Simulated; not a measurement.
Method: DFT PBE, scalar-relativistic, plane waves, PAW. Settings: cutoff 420 eV, Γ-centred meshes spaced at most about 0.3 Å⁻¹, and about 0.25 Å⁻¹ or finer for metals (2π included), Gaussian smearing. Spin is collinear.

Temperature and zero-point effects are left out.

Two forms of CaTiV₂Cl were relaxed alike.

A. (parallel moments up to 0.6 μB)

```
Ca V Ti Cl
1.0
     3.75895    0.00000    0.00000
     0.00000    3.75895    0.00000
     0.00000    0.00000    8.30842
Ca V Ti Cl
1 2 1 1
Direct
  0.00000 0.00000 0.00000
  0.00000 0.00000 0.39120
  0.00000 0.00000 0.60880
  0.50000 0.50000 0.50000
  0.50000 0.50000 0.00000
```

B. (no moments)

```
Ca Ti V Cl
1.0
     3.23508    0.00000    0.00000
     0.00000    3.23508    0.00000
     0.00000    0.00000    9.28404
Ca Ti V Cl
1 1 2 1
Direct
  0.50000 0.50000 0.79356
  0.00000 0.00000 0.32691
  0.00000 0.00000 0.04715
  0.50000 0.50000 0.16241
  0.00000 0.00000 0.60582
```

**Question.** Which would you expect to be lower, and how large is the difference?

**Answer.** B is lower, by 0.38 eV/atom. A has space group P4/mmm (No. 123), 23.5 Å³/atom and no gap on its mesh; B has space group P4mm (No. 99), 19.4 Å³/atom and no gap. Counting Ca, Ti or V atoms around Cl (for each partner element, those within 1.25 times its shortest distance or 1.15 times the sum of covalent radii, where it is the nearest in units of that sum or under 1.3), A has Cl 4 and B has Cl 5. Their magnetic states differ too. The denser one is the lower, and pressure would at first widen the difference. Both come from invented guesses.

No Hubbard U is applied to the 3d shell of V. Another magnetic order may lie lower. Cells relaxed within their symmetry can be saddle points.
